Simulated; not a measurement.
The calculation used DFT PBE, scalar-relativistic, plane waves, PAW. All cells share a 420 eV cutoff and Γ-centred k meshes spaced at most about 0.3 Å⁻¹ (about 0.25 or finer for metals, 2π included). No spin polarisation.

These are static total energies at zero pressure.

Compare these two cells of HfSc2O3, each relaxed at this level.

A. Space group P6/mmm (No. 191), hexagonal, a = 5.230 Å, c = 3.085 Å. Hf is surrounded by 6 O at 2.61 Å, 2 Hf at 3.08 Å and 12 Sc at 3.39 Å; around Sc lie 6 O at 2.16 Å, 5 Sc at 3.02–3.08 Å and 6 Hf at 3.39 Å; O is surrounded by 4 Sc at 2.16 Å, 4 O at 2.61 Å and 2 Hf at 2.61 Å.

B. Space group P-3m1 (No. 164), trigonal, a = 3.098 Å, c = 8.276 Å. Around Hf lie 6 O at 2.37 Å, 6 Hf at 3.10 Å and 6 Sc at 3.35 Å; around Sc lie 6 O at 2.20–2.21 Å, 9 Sc at 3.10–3.16 Å and 3 Hf at 3.35 Å; O on a site of symmetry 3m has 3 Sc at 2.20 Å and 3 Hf at 2.37 Å; O on a site of symmetry -3m is surrounded by 6 Sc at 2.21 Å.

Question: Which would you expect to be lower, and how large is the difference?

Answer: A is lower, by 33 meV/atom. A has space group P6/mmm (No. 191), 12.2 Å³/atom and no gap on its mesh; B has Hf and Sc ordered on rock salt sites, space group P-3m1 (No. 164), 11.5 Å³/atom and no gap. The lower one is the more open, so pressure narrows the difference. Both come from invented guesses.

These runs have no spin–orbit coupling, which can matter for Hf. Cells relaxed within their symmetry can be saddle points.
